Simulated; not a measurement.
Crystal: NiO.

```
Ni O
1.0
     0.00000    2.06217    2.06217
     2.06217    0.00000    2.06217
     2.06217    2.06217    0.00000
Ni O
1 1
Direct
  0.00000 0.00000 0.00000
  0.75000 0.75000 0.75000
```

The cell was built by a generator and needn't be a form met in nature.

| Item | Value |
| --- | --- |
| Program | unnamed code |
| Task | single point |
| Functional | PBE |
| Potentials or basis | all-electron LAPW, scalar-relativistic |
| Cutoff | 527 eV (chosen from the basis error) |
| Basis error allowed | 0.001 eV/atom |
| k mesh | 11 × 11 × 11 |
| Occupations | fermi-dirac, width 0.05 eV |
| Spin | collinear spin, ferromagnetic start |
| Starting moments | [1.0, 0.0] μB |

On this cell: pressure 60.4 GPa; largest force zero by symmetry; net moment 1.09 μB per cell; site moments Ni +0.86; O +0.20 μB; band gap on the k mesh none (metal or under the smearing width).

The same run follows on a disturbed copy (atoms moved at random, drawn with an rms of 0.05 Å):

```
Ni O
1.0
     0.00000    2.06217    2.06217
     2.06217    0.00000    2.06217
     2.06217    2.06217    0.00000
Ni O
1 1
Direct
  0.00136 0.00622 0.97990
  0.74031 0.76999 0.73535
```

**Question.** What does the disturbed cell give?

**Answer.** The energy (extrapolated to zero smearing) moves by +7.1 meV/atom; pressure 60.7 GPa; largest force 0.678 eV/Å; net moment 1.07 μB per cell; site moments Ni +0.84; O +0.19 μB; band gap on the k mesh none (metal or under the smearing width).

Forces in eV/Å, atoms in the order of the input:
```
Ni   0.654 -0.170  0.051
O   -0.654  0.170 -0.051
```

Stress tensor (GPa, compression positive):
```
60.47  0.80 -2.07
 0.80 60.75  7.46
-2.07  7.46 60.77
```

Caveats: a cell with one magnetic atom can't hold antiferromagnetic order, which such compounds often take; semilocal functionals often make such compounds metallic where correlation or magnetic order opens a gap, which also shifts bond lengths; the pressure on the cell as given is tens of GPa (some runs); the cell as given lies far from equilibrium (some runs).

Of two timed runs behind this (PBE single point; inputs of 2 atoms), the shorter needed 30 s of wall time and the longer 5.1 min, on 2 threads of Arm Neoverse V1. Launch command: `dft run input.yaml --threads 2 --pin off --max-ram 6144MiB --backend cpu --events-out ev --progress --plain --runs-dir out`. The hosts were shared with other jobs. The program was a development build.
